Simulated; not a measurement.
## Li interstitial in La3In, calculated

Computed with a plane-wave PAW code (scalar-relativistic, PAW set soft_2): r2SCAN, no spin polarisation, 500 eV cutoff, k-mesh 2×2×2 shifted by half a step.

The relaxed host crystal (no gap at this level of theory):

```yaml
crystal:
  lattice:
    - [5.07058, 0.00000, 0.00000]
    - [0.00000, 5.07058, 0.00000]
    - [0.00000, 0.00000, 5.07058]
  atoms:
    - { symbol: La, position: [0.00000, 0.50000, 0.50000] }
    - { symbol: La, position: [0.50000, 0.50000, 0.00000] }
    - { symbol: La, position: [0.50000, 0.00000, 0.50000] }
    - { symbol: In, position: [0.00000, 0.00000, 0.00000] }
```

Supercell of 32 atoms, rows of the matrix [[0,-2,0],[2,0,0],[0,0,2]] times the cell vectors; Li interstitial at (0.500, 0.500, 0.500) in fractions of the cell above. Atoms are relaxed at the host's cell, from a start shaken by 0.05 Å near the defect.

Nearest atoms to the added Li: relaxed In 2.50 Å, La 2.72 Å, La 2.73 Å, La 2.75 Å.

The largest move of an atom from its ideal place is 2.2 Å, so the cell rearranged and didn't merely relax.

```csv
charge,gap of the cell on the mesh (eV)
0,0.00
```

Formation energy of the neutral defect: 1.47 eV, taking atoms from and to the elements' standard states (no corrections for gases), so it belongs to those chemical potentials alone.

Relaxed cell at charge 0:

```
La3In Li_i charge 0
1.0
     0.0000  -10.1412    0.0000
    10.1412    0.0000    0.0000
     0.0000    0.0000   10.1412
La In Li
24 8 1
Direct
  0.2434 0.5142 0.2482
  0.2474 0.5095 0.7470
  0.7509 0.5018 0.2501
  0.7486 0.5132 0.7437
  0.2448 0.0011 0.2480
  0.2506 0.9988 0.7506
  0.7199 0.9618 0.2208
  0.7483 0.0015 0.7450
  0.2436 0.2527 0.9855
  0.2438 0.2515 0.4997
  0.7484 0.2509 0.9998
  0.7229 0.2786 0.5328
  0.2472 0.7528 0.9908
  0.2503 0.7498 0.5030
  0.7471 0.7570 0.9843
  0.7485 0.7564 0.5002
  0.4995 0.2497 0.2487
  0.4870 0.2520 0.7435
  0.0354 0.2802 0.2224
  0.9991 0.2517 0.7440
  0.4847 0.7571 0.2474
  0.4909 0.7526 0.7466
  0.0000 0.7559 0.2481
  0.0023 0.7496 0.7500
  0.4995 0.0057 0.4945
  0.4924 0.0066 0.9923
  0.0160 0.9847 0.5162
  0.9943 0.0060 0.0001
  0.4928 0.5074 0.4934
  0.4976 0.5028 0.9975
  0.9948 0.5014 0.4947
  0.9935 0.5077 0.9924
  0.8738 0.1229 0.3701
```

Caveats: small supercell, so energies and levels can be off by tenths of an eV; one random start near the defect, so other minima are possible.

Wall time of the runs, where recorded: r2SCAN cell relaxation (4 atoms), 7.5 s; r2SCAN single point (32 atoms), 11 s; r2SCAN relaxation (33 atoms), 30 min. They ran on 8 threads of Arm Neoverse V1. Launch command: `dft run input.yaml --threads 8 --pin off --max-ram 14336MiB --backend cpu --events-out ev --progress --plain --runs-dir out`. Each time covers all that its run computed. The machines were shared with other jobs. The program was a development build.
